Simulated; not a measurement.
# Bi2Te2S: the cost of one run

Method: DFT PBE, scalar-relativistic, plane waves, PAW.

2 further runs of the same task are left out: 2 that didn't finish.

**1. The system as given**

The structure is trigonal, space group R-3m (No. 166). Conventional cell: a = 4.325 Å, b = 4.325 Å, c = 30.071 Å, α = 90.00°, β = 90.00°, γ = 120.00°. Around Bi (site symmetry 3m) lie 3 S at 3.06 Å and 3 Te at 3.13 Å. Around Te (site symmetry 3m) lie 3 Bi at 3.13 Å. S (site symmetry -3m) has 6 Bi at 3.06 Å as nearest neighbours.

Structure file:

```xyz
5
Lattice="2.1627 1.2486 10.0236 -2.1627 1.2486 10.0236 0.0000 -2.4973 10.0236" Properties=species:S:1:pos:R:3 pbc="T T T"
Bi    0.0000    0.0000   18.2830
Bi    0.0000    0.0000   11.7877
Te    0.0000    0.0000    6.3750
Te    0.0000    0.0000   23.6958
S     0.0000    0.0000    0.0000
```

The structure comes from the Crystallography Open Database.

(A quick probe on a coarse mesh, which set the mesh and smearing, is not shown.)

**3. A loose first relaxation**

Contents of input.yaml:

```yaml
crystal:
  lattice:
    - [2.1627153757, 1.2486443043, 10.0235946449]
    - [-2.1627153757, 1.2486443043, 10.0235946449]
    - [0.0, -2.4972886087, 10.0235946449]
  atoms:
    - { symbol: Bi, position: [0.608, 0.608, 0.608] }
    - { symbol: Bi, position: [0.392, 0.392, 0.392] }
    - { symbol: Te, position: [0.212, 0.212, 0.212] }
    - { symbol: Te, position: [0.788, 0.788, 0.788] }
    - { symbol: S, position: [0.0, 0.0, 0.0] }
basis:
  ecutwfc: 420
kpoints:
  mp_grid: { grid: [6, 6, 6] }
hamiltonian:
  xc: pbe
scf:
  occupations: { method: gaussian, width: 0.1 }
output:
  forces: true
  stress: true
  eigenvalues: true
relax:
  adjacent_minimum: "off"
  f_tol: 0.05
  max_steps: 80
  cell: { stress_tol: 0.5 }
```

Launch:

```console
$ dft run input.yaml --threads 1 --pin off --max-ram 2560MiB --backend cpu --events-out ev --progress --plain --runs-dir out
```

**Question.** How long does this run take on 1 thread of Intel Xeon Platinum 8488C (Sapphire Rapids), shared host, and how much memory does it need?

About 55 s, with a peak of 0.54 GiB.
